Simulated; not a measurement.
Settings compared: CaYO

Launch command:

```bash
dft run input.yaml --threads 1 --pin off --max-ram 2560MiB --backend cpu --events-out ev --progress --plain --runs-dir out
```

The input file (plane waves):

```yaml
crystal:
  lattice:
    - [3.90693489, 0.03943282, -0.01531044]
    - [0.03943282, 3.9851613, 0.10530247]
    - [-0.02882142, 0.19822012, 7.43705227]
  atoms:
    - { symbol: "Y", position: [0.000328, 0.485559, 0.168969] }
    - { symbol: "Y", position: [0.499443, 0.012778, 0.837627] }
    - { symbol: O, position: [0.008167, 0.999815, 0.993035] }
    - { symbol: O, position: [0.465752, 0.509761, 0.001741] }
    - { symbol: Ca, position: [0.97044, 0.496305, 0.599324] }
    - { symbol: Ca, position: [0.524808, 0.000553, 0.35166] }
kpoints:
  mp_grid: { grid: [5, 5, 3], shift: [0.5, 0.5, 0.0] }
magnetization:
  spin_polarized: false
scf:
  occupations: { method: gaussian, width: 0.0228 }
hamiltonian:
  pseudopotentials: { kind: paw }
  xc: r2scan
basis:
  ecutwfc: 500
output:
  forces: true
  stress: true
  eigenvalues: true
```

Origin of the cell: a known structure type with other elements, at an estimated volume, so it need not be a known compound.

Output of this run (shortened):

```
Pseudopotentials: kind: paw
Pseudopotential: Y, paw, valence charge 11, recommended cutoff 500 eV (meta_gga), Y.paw
Pseudopotential: O, paw, valence charge 6, recommended cutoff 500 eV (meta_gga), O.paw
Pseudopotential: Ca, paw, valence charge 10, recommended cutoff 500 eV (meta_gga), Ca.paw
Functional definition: r2SCAN
  exchange = r2scan_x(k0 = k0, k1 = k1, a1 = a1)
  correlation = r2scan_c
Crystal: 6 atoms, lattice volume = 115.698 Å³
Basis set: ecut = 500 eV, 2947 PW (Γ), exchange–correlation on 120×120×240 points (64 copies of the dense FFT grid, shifted against one another)
Bands: 33, of which v1, the nominal top of the filled ones, is band 27 counted from 1 (26 counted from 0)
Symmetry: 1 space group operations
[… 11 lines left out …]
Initial density: superposition of atomic densities (neutral atoms: chi_scale 0, normalization atom), corrected by the library's trained network
Functional: x = r2scan, c = r2scan; τ floored in thin density (d = 2e-4 eV/Å³)
SCF iter   1: F=—  HF=-12502.940038 eV  Δρ=1.02e-2  dr2=1.84e-1  dr2_τ=1.41e-1
SCF iter   2: F=—  HF=-12503.178028 eV  Δρ=6.19e-3  dr2=8.32e-2  dr2_τ=2.28e-3  defer=55
SCF iter   3: F=—  HF=-12503.169160 eV  Δρ=2.14e-3  dr2=6.84e-3  dr2_τ=9.96e-4  defer=17
SCF iter   4: F=—  HF=-12503.169578 eV  Δρ=7.38e-4  dr2=9.05e-4  dr2_τ=4.37e-5  defer=17
SCF iter   5: F=—  HF=-12503.169657 eV  Δρ=4.12e-4  dr2=3.65e-4  dr2_τ=2.45e-5  defer=17
SCF iter   6: F=—  HF=-12503.169631 eV  Δρ=1.49e-4  dr2=3.90e-5  dr2_τ=2.47e-6  defer=17
SCF iter   7: F=—  HF=-12503.169632 eV  Δρ=6.82e-5  dr2=8.91e-6  dr2_τ=6.78e-7  defer=17
SCF iter   8: F=—  HF=-12503.169632 eV  Δρ=1.73e-5  dr2=6.94e-7  dr2_τ=3.68e-8  defer=17
SCF iter   9: F=—  HF=-12503.169632 eV  Δρ=1.57e-5  dr2=2.81e-7  dr2_τ=3.19e-8  defer=17
SCF iter  10: F=-12503.169632 eV  HF=-12503.169632 eV  Δρ=2.24e-6  dr2=7.01e-9  dr2_τ=5.83e-10
SCF 1 converged in 10 iterations: F = -12503.169632 eV  dr2 = 7.01e-9
SCF converged after 10 iterations
Free energy (F): -12503.169632 eV
Harris-Foulkes:  -12503.169632 eV  (|F-HF|=8.84e-10)
Internal energy: -12503.168625 eV  (E = F + TS)
E sigma→0 (E₀):  -12503.169128 eV
Entropy (-TS):   -0.001007 eV (-0.168 meV/atom)
Fermi energy:    11.099554 eV
--- Per-component energies (eV) ---
  E_band       = -466.569408
  E_kinetic    = 1531.414438
  E_local      = -3350.498280  (includes V_loc(G=0)·N_el)
  E_nonlocal   = 322.474700
  E_hartree    = 1157.530402
  E_xc         = -761.490774
  E_vxc        = -1050.648041  (∫ρ·V_xc dr)
  E_paw        = -7730.957770  (= ΣΔE_a)
  E_vpaw       = -295.698447  (= ΣTr[D̂ρ^β])
  E_aug_tail   = 0.001996  (compensation charges beyond the density's cutoff)
  E_vtau       = 61.321916  (kinetic-family band-sum trace: ∫τ·v_τ [+ j·A + Jᵃ·Aᵃ] dr)
  E_ewald      = -3670.830217
  E_core_change = -0.813119  (= ΣΔE_core)
  E_smearing   = -0.001007  (= −TS)
  Σ components = -12503.169632   (vs F -12503.169632, Δ=0.00e0)
--- Forces (eV/Å), atoms counted from 1 ---
  atom   1  Y      0.037952     0.390185    -4.636579
  atom   2  Y     -0.378215    -0.233073     3.845437
  atom   3  O     -0.957484     0.315039     0.422614
  atom   4  O      1.326697    -0.423603     0.267240
  atom   5  Ca     0.693520     0.339312    -0.483758
  atom   6  Ca    -0.722472    -0.387853     0.585047
  max |Σ_I F_I| component: 6.50e-6 eV/Å
--- Stress (GPa, compression-positive) ---
       13.471571      -1.772629      -1.102345
       -1.772629      12.029848      -0.052807
       -1.102345      -0.052807       6.458398
  P = ⅓ Tr σ = 10.6533 GPa (106.533 kbar)
```

The same input was run again with these changes:

1. `scf.n_extra_bands` default → 2
2. `basis.ecutwfc` 500 → "500 eV"
3. `hamiltonian.pseudopotentials` { kind: paw } → { kind: paw, source: jth }
4. `scf.algorithm` default → direct_min

```tsv
run	end	SCF iterations	P (GPa)	max force component (eV/Å)	moment (μB)	ΔE(σ→0) (meV/atom)
base	converged	10	10.65	4.637	–	0
1	converged	9	10.65	4.637	–	0.00
2	converged	10	10.65	4.637	–	0.00
3	converged	14	10.60	4.657	–	–
4	converged	8	10.65	4.637	–	0.00
```

Energies are compared only where functional, datasets, charge and starting cell are the same.

Caveats of the base run: no spin, though holes on the anions or broken bonds may carry moments; the k mesh is coarse if the cell is a metal.

Run 3: the cutoff lies below the datasets' advice.

Time of the base run: 28 s on 1 thread of Intel(R) Xeon(R) Platinum 8375C CPU @ 2.90GHz (Ice Lake), with other jobs on the host, peak memory 0.67 GiB, from the program's own first density.
